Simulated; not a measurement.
**Which starts lead to the lowest NaAg2 cell?**

Method: DFT PBE, scalar-relativistic, plane waves, PAW. The screen uses 420 eV, coarse Γ-centred meshes (up to 0.6 Å⁻¹ on the start cell), Gaussian smearing of 0.2 eV, tolerances of 0.08 eV/Å and 0.8 GPa and 16 steps at most, with the symmetry of each start kept. No spin polarisation. Energies are free energies per atom, good to about 0.1 eV/atom between metallic cells, end volumes are rough, and groups of ends are read at 0.1 Å.

The candidates are structure types from databases with the species swapped and random cells on Wyckoff sites, with guessed sizes.

```csv
#,made from,sites,V start (Å³/atom)
1,random sites (Amm2),Na 2b; Ag 4d,19.8
2,ErAl2 cell (Fd-3m),Na 8b; Ag 16c,21.5
3,random sites (P4/mbm),Na 2c; Ag 4g,24.4
4,random sites (P6_3/mmc),"Na 2b; Ag 2c, 2a",20.0
5,random sites (R-3m),Na 3a; Ag 6c,21.6
6,random sites (P2/m),"Na 1e; Ag 1f, 1h",21.5
7,GdAg2 cell (I4/mmm),Na 2a; Ag 4e,19.6
8,TiSe2 cell (P-3m1),Na 1a; Ag 2d,20.1
9,random sites (P-6m2),Na 1f; Ag 2h,22.1
10,PtO2 cell (P4_2/mnm),Na 2a; Ag 4f,20.5
11,CaCl2 cell (Pnnm),Na 2a; Ag 4g,21.1
12,random sites (R3m),"Na 3a; Ag 3a, 3a",20.8
13,random sites (C2/m),Na 2b; Ag 4h,19.6
14,Ag2O cell (Pn-3m),Na 2a; Ag 4c,22.0
15,random sites (P3m1),"Na 1a; Ag 1c, 1b",19.5
16,ReB2 cell (P6_3/mmc),Na 2c; Ag 4f,17.2
17,ZnPd2 cell (P4/mmm),"Na 2h; Ag 2g, 1b, 1c",19.8
18,random sites (Cmmm),Na 2b; Ag 4f,23.1
19,CaRh2 cell (Fd-3m),Na 8a; Ag 16d,21.2
20,random sites (P6/mmm),Na 2c; Ag 4h,22.4
21,CaCl2 cell (Fm-3m),Na 4a; Ag 8c,18.9
22,random sites (F-43m),"Na 4b; Ag 4d, 4a",19.5
23,random sites (Fm-3m),Na 4b; Ag 8c,24.9
24,random sites (Pmna),Na 2c; Ag 4g,22.0
25,random sites (P4_2/mnm),Na 2b; Ag 4g,23.6
26,SrTl2 cell (P6_3/mmc),Na 2b; Ag 4f,20.4
27,random sites (Pmm2),Na 1a; Ag 2h,24.8
28,EuHg2 cell (P6/mmm),Na 1a; Ag 2d,19.1
29,CuI2 cell (P4/mmm),Na 1c; Ag 2h,25.7
```

Q: Rank the ends, and say which starts fall together.

A: The lowest end has space group Fd-3m (No. 227) and 21.6 Å³/atom; candidates 2 and 19 both fall into it. The lowest start before relaxing, candidate 2, is one of them. 2 other ends lie within 0.1 eV/atom of it, so the top isn't resolved yet.

```
 #  E start (eV/atom)  E end (eV/atom)  end group  V end (Å³/atom)  finished  same end as
19               0.00             0.00      Fd-3m             21.6       yes            -
 2               0.00             0.00      Fd-3m             21.5       yes           19
15               1.03             0.08      P-3m1             19.8       yes            -
17               0.22             0.09     P4/mmm             20.5       yes            -
28               0.26             0.10     P6/mmm             20.2       yes            -
 7               0.15             0.13     I4/mmm             21.2       yes            -
 8               1.12             0.14      P-3m1             19.7       yes            -
26               0.23             0.15   P6_3/mmc             21.8       yes            -
 3               0.62             0.16     P4/mbm             25.6       yes            -
24               0.42             0.16     P4/mmm             24.9       yes            -
 1               0.51             0.19     P4/mmm             24.8       yes           24
13               0.68             0.19       C2/m             25.0       yes            -
 9               0.58             0.20      P-6m2             20.2       yes            -
22               0.41             0.24      F-43m             24.5       yes            -
 5               0.37             0.25       R-3m             22.7       yes            -
12               0.28             0.25       R-3m             22.5       yes            5
18               0.38             0.28       Cmmm             25.7       yes            -
27               0.40             0.28       Pmmm             25.3       yes            -
16               1.40             0.33   P6_3/mmc             25.2       yes            -
 6               1.09             0.35       P2/m             27.0       yes            -
11               0.99             0.37     I4/mmm             25.6       yes            -
29               1.80             0.38     P4/mmm             22.4       yes            -
21               0.60             0.46      Fm-3m             24.1       yes            -
23               0.48             0.48      Fm-3m             24.9       yes           21
20               0.88             0.53     P6/mmm             28.9       yes            -
25               0.75             0.64   P4_2/mnm             28.7       yes            -
10               1.03             0.65   P4_2/mnm             29.0       yes           25
 4               1.59             0.95   P6_3/mmc             36.0       yes            -
14               1.60             1.08      Pn-3m             39.2       yes            -
```

Energies count from the lowest end; groups are read at 0.1 Å. Ends are matched loosely, so a merged end can be a slightly distorted copy, and ends listed apart can be strained forms of one structure.

The runs shown took about 27 CPU minutes on Arm Neoverse N1, a shared host. Some candidate types were left out of the draw beforehand, so a known form may be missing.
